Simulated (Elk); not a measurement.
Re (bcc type) with the speed of light scaled

```
Re
1.0
    -1.53013    1.53013    1.53013
     1.53013   -1.53013    1.53013
     1.53013    1.53013   -1.53013
Re
1
Direct
  0.00000 0.00000 0.00000
```

The cell is a prototype at a set volume, not relaxed; it needn't be the stable phase.

Computed with Elk 11.2.3 (with local patches); functional LDA, with spin–orbit coupling. Settings: a Γ-centred 18×18×18 k mesh, Fermi–Dirac smearing of 0.082 eV, R·Kmax = 7.5, lmax = 8, sphere radii Re 2.38 bohr, no spin polarisation. Methods: all-electron APW+lo with Dirac cores.

Elk adds spin–orbit coupling in a second variation, which leaves splittings of heavy p states low (gaps of thallium halides came out 0.2 eV above those of Dirac's equation). Elk's basis wasn't converged run by run.

The speed of light is multiplied by the factor in the first column at a fixed cell: 100 is the non-relativistic limit, and factors under 1 make relativity stronger than in nature. Core levels are depths below the Fermi level (valence top where gapped); d and s states are counted within 12 eV under the Fermi level.

| c/c0 | N(EF), interpolated DOS (states/eV/atom) | Re 4s (eV) | Re 4p splitting (eV) | centre of filled d (eV) | filled s in the sphere (e) | sphere electrons − Z, Re |
| --- | --- | --- | --- | --- | --- | --- |
| 1 | 1.08 | 593.3 | 73.11 | ? | 0.40 | -2.131 |
| 1.15 | 1.11 | 565.6 | 51.92 | -3.67 | 0.37 | -2.114 |
| 2 | ? | 516.5 | 15.22 | ? | 0.31 | -2.067 |
| 100 | 1.22 | 495.5 | 0.01 | -3.48 | 0.28 | -2.039 |

(1) Fill in "centre of filled d (eV)" for the row "2".

(2) Give the missing entry: row "1", column "centre of filled d (eV)".

(3) Fill in "N(EF), interpolated DOS (states/eV/atom)" for the row "2".

## Answers

(1) -3.54.

(2) -3.74.

(3) 1.19.

Time and hardware: 4 timed runs behind this needed 2.4 to 2.7 min of wall time each, on one thread of Arm Neoverse V2. Launch command: `OMP_NUM_THREADS=1 elk`. The hosts were shared with other jobs, which can slow a run.
